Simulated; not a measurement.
# Structure optimisation: arsenic, fcc

Theory: DFT, PBEsol, plane waves (420 eV) with PAW, scalar-relativistic. The PAW files were generated under PBE, with cores re-solved for the functional.

k-point mesh 13×13×13, Fermi-Dirac smearing 0.1 eV, no spin polarisation. Cell and atoms relax.

Starting structure:

```yaml
crystal:
  lattice:
    - [0.0, 2.0916114635, 2.0916114635]
    - [2.0916114635, 0.0, 2.0916114635]
    - [2.0916114635, 2.0916114635, 0.0]
  atoms:
    - { symbol: As, position: [0.0, 0.0, 0.0] }
hamiltonian:
  xc: pbesol
  pseudopotentials:
    kind: paw
    paw:
      As: "pseudopotentials/As.paw"
basis:
  ecutwfc: 420
  fft_grid_basis: typed
kpoints:
  mp_grid: { grid: [13, 13, 13], shift: [0, 0, 0] }
magnetization:
  spin_polarized: false
scf:
  occupations: { method: fermi_dirac, width: 0.1 }
relax:
  max_steps: 60
  f_tol: 0.01
  cell: {}
```

**Question.** The pressure at the start is 0.7 GPa. By how much does the volume change?

**Answer.** From 18.30 to 18.44 Å³ per atom, 0.8 %. The final cell has a = 4.194 Å.

**Question.** How much energy does the relaxation gain?

**Answer.** 0.3 meV per atom.

Path of the relaxation (the plane waves are chosen anew near the end, which can shift the energy a little):

| step | E − E(final) (meV/atom) | V (Å³/atom) | P (GPa) | max force (eV/Å) |
| --- | --- | --- | --- | --- |
| 0 | 0.31 | 18.301 | 0.70 | 0.000 |
| 1 | 0.22 | 18.549 | -0.51 | 0.000 |
| 2 | 0.03 | 18.444 | 0.00 | 0.000 |
| 3 | 0.00 | 18.444 | 0.00 | 0.000 |

Time and hardware: the PBEsol relaxation behind this took 1.2 s on 2 threads (processor not recorded). The program was a development build.
